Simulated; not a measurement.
# Polymorphs of BiO3

These are results of DFT PBE, scalar-relativistic, plane waves, PAW, not measurements. All cells share a 420 eV cutoff and Γ-centred k meshes spaced at most about 0.3 Å⁻¹ (about 0.25 or finer for metals, 2π included). No spin polarisation.

The zero of energy is the elements' standard structures at the same level (O₂ as a molecule); no fitted shifts are applied.

All energies are static (0 K, no zero-point motion). Only the structures computed here compete, so a lower one can exist. These runs have no spin–orbit coupling, which can matter for Bi. In Pm-3m, P4/mmm an odd number of electrons in the primitive cell allows no gap without spin; a larger cell or a magnetic state could open one. A magnetic state wasn't ruled out in cells without spin, among them Pm-3m, P4/mmm.

Invented guesses were relaxed alike, and ends that match in structure were merged. ΔE counts from the first row. Coordination counts O atoms around Bi (those within 1.25 times the shortest such distance or 1.15 times the sum of covalent radii; a plus sign parts nearer from farther groups). The ends were matched against large subsets of the Crystallography Open Database and the Materials Project, so a missing match doesn't prove that a structure is unreported.

| # | reached from | type and space group | atoms | Å³/atom | coordination | ΔE (meV/atom) | gap on mesh (eV) | in databases |
| --- | --- | --- | --- | --- | --- | --- | --- | --- |
| 1 | ReO3 type (Pm-3m) | ReO3, Pm-3m (No. 221) | 4 | 18.5 | Bi 6 | 0 | 0.00 | no match |
| 2 | 6-connected net, bridging atoms on its edges, bridges bent | P4_132 (No. 213) | 16 | 18.7 | Bi 6 | 18 | 0.00 | no match |
| 3 | A15 type (Pm-3n) | Pm-3n (No. 223) | 8 | 10.9 | Bi 12 | 83 | 0.00 | no match |
| 4 | MnFe3 type (P4/mmm) | P4/mmm (No. 123) | 4 | 14.3 | Bi 2+8 | 107 | 0.00 | no match |

The lowest: Space group Pm-3m (No. 221), cubic, a = 4.195 Å. Around Bi lie 6 O at 2.10 Å; O has 2 Bi at 2.10 Å. Its energy over the elements is −0.08 eV/atom. It lies below the elements, which doesn't yet make it stable against other compounds or structures. An observed structure of this formula, if there is one, may be missing.

```cif
data_structure
_symmetry_space_group_name_H-M 'P 1'
_symmetry_Int_Tables_number 1
_cell_length_a 4.1954
_cell_length_b 4.1954
_cell_length_c 4.1954
_cell_angle_alpha 90.000
_cell_angle_beta 90.000
_cell_angle_gamma 90.000
_cell_volume 73.84
loop_
_atom_site_label
_atom_site_type_symbol
_atom_site_fract_x
_atom_site_fract_y
_atom_site_fract_z
_atom_site_occupancy
Bi1 Bi 0.00000 0.00000 0.00000 1
O1 O 0.50000 0.00000 0.00000 1
O2 O 0.00000 0.50000 0.00000 1
O3 O 0.00000 0.00000 0.50000 1
```

The second: Space group P4_132 (No. 213), cubic, a = 6.687 Å. Bi has 6 O at 2.12 Å; O has 2 Bi at 2.12 Å. Counting O atoms around Bi, the first and the second both have Bi 6. Cells relaxed within their symmetry can be saddle points.

```cif
data_structure
_symmetry_space_group_name_H-M 'P 1'
_symmetry_Int_Tables_number 1
_cell_length_a 6.6869
_cell_length_b 6.6869
_cell_length_c 6.6869
_cell_angle_alpha 90.000
_cell_angle_beta 90.000
_cell_angle_gamma 90.000
_cell_volume 299.00
loop_
_atom_site_label
_atom_site_type_symbol
_atom_site_fract_x
_atom_site_fract_y
_atom_site_fract_z
_atom_site_occupancy
Bi1 Bi 0.87500 0.12500 0.62500 1
Bi2 Bi 0.37500 0.37500 0.37500 1
Bi3 Bi 0.12500 0.62500 0.87500 1
Bi4 Bi 0.62500 0.87500 0.12500 1
O1 O 0.62500 0.30989 0.55989 1
O2 O 0.12500 0.19011 0.44011 1
O3 O 0.05989 0.87500 0.69011 1
O4 O 0.94011 0.37500 0.80989 1
O5 O 0.80989 0.94011 0.37500 1
O6 O 0.69011 0.05989 0.87500 1
O7 O 0.19011 0.44011 0.12500 1
O8 O 0.30989 0.55989 0.62500 1
O9 O 0.44011 0.12500 0.19011 1
O10 O 0.55989 0.62500 0.30989 1
O11 O 0.87500 0.69011 0.05989 1
O12 O 0.37500 0.80989 0.94011 1
```

Some types were kept out of the candidates beforehand, so the set may lack a known form.
